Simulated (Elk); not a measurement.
## A metal with nuclear charge 80.00 (Hg)

Elk 11.2.3 (with local patches), all-electron APW+lo, PBE, scalar-relativistic bands, R·Kmax = 7.5, lmax = 8, energies extrapolated to zero smearing, Fermi–Dirac smearing of 0.054 eV, spheres of 2.60 bohr, meshes bcc 14×14×14, fcc 14×14×14, hcp 13×13×7; all structures at 29.55 Å³/atom, hcp at c/a = 1.62. For eight real non-magnetic metals such differences agreed with a second LAPW code within 2 meV/atom on the same meshes, but the meshes themselves leave up to 10 meV/atom. N(EF) comes from the interpolated density of states. The volume was set, not relaxed.

```json
{"structure": "bcc", "E − E(bcc, no spin) (meV/atom)": "0.0", "N(EF), interpolated DOS (states/eV/atom)": "?"}
{"structure": "fcc", "E − E(bcc, no spin) (meV/atom)": "15.5", "N(EF), interpolated DOS (states/eV/atom)": "?"}
{"structure": "hcp", "E − E(bcc, no spin) (meV/atom)": "0.5", "N(EF), interpolated DOS (states/eV/atom)": "0.06"}
```

Question: Give the missing entry: row "bcc", column "N(EF), interpolated DOS (states/eV/atom)".

Answer: 0.15.

Question: Give the missing entry: row "fcc", column "N(EF), interpolated DOS (states/eV/atom)".

Answer: 0.11.

Time and hardware: 3 timed runs behind this needed 15 to 30 s of wall time each, on one thread of Arm Neoverse V2. Launch command: `OMP_NUM_THREADS=1 elk`. The hosts were shared, so the times are rough.
